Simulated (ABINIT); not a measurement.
Here is an ABINIT 10.8.3 (patched build) calculation.

Contents of run.abi:

```
# Pseudopotentials
pp_dirpath "./"
pseudos "Sn.upf, Ge.upf, Cl.upf"

# Structure
acell 3*1.0
rprim
     5.7904663460     0.0000000000     0.0000000000
     0.0000000000     5.7904663460     0.0000000000
     0.0000000000     0.0000000000    18.5862523264
ntypat 3
znucl 50 32 17
natom 4
typat 1 2 2 3
xred
     0.5000000000     0.5000000000     0.2524080000
     0.0000000000     0.0000000000     0.4986769900
     0.5000000000     0.5000000000     0.7471950100
     0.0000000000     0.0000000000     0.0017200000
chkprim 0
chksymtnons 0
tolsym 1.0e-6

# Plane-wave basis
ecut 1088.455450 eV

# k points
kptopt 1
ngkpt 6 6 2
nshiftk 1
shiftk 0.0 0.0 0.0

# Exchange and correlation
ixc 7

# Bands and occupations
nband 30
occopt 3
tsmear 0.05 eV

# SCF cycle
nstep 100
tolvrs 1.0e-10

# Output
iomode 3
prtwf 0
prteig 0
prtebands 0
enunit 1
prtden 1
prtvha 1
prtvclmb 1
prtpot 1
prtelf 1
```

Potentials or basis: PseudoDojo NC SR LDA v0.4.1 standard.

Run with:

```console
$ abinit run.abi > log 2>&1
```

Q: What does it give for the largest force?

A: 0.719 eV/Å.

Q: What does it give for the pressure?

A: -5.1 GPa.

Forces on the atoms (eV/Å):
```
Sn   0.000  0.000 -0.719
Ge   0.000  0.000  0.626
Ge   0.000  0.000  0.071
Cl   0.000  0.000  0.022
```

Caveat: an odd number of electrons without spin polarisation forces a metal; a magnetic or distorted state may lie lower.

Run time: the LDA single point behind this (4 atoms in its input) took 4.1 min (wall time) on one thread of Arm Neoverse V1. The host was shared with other jobs.
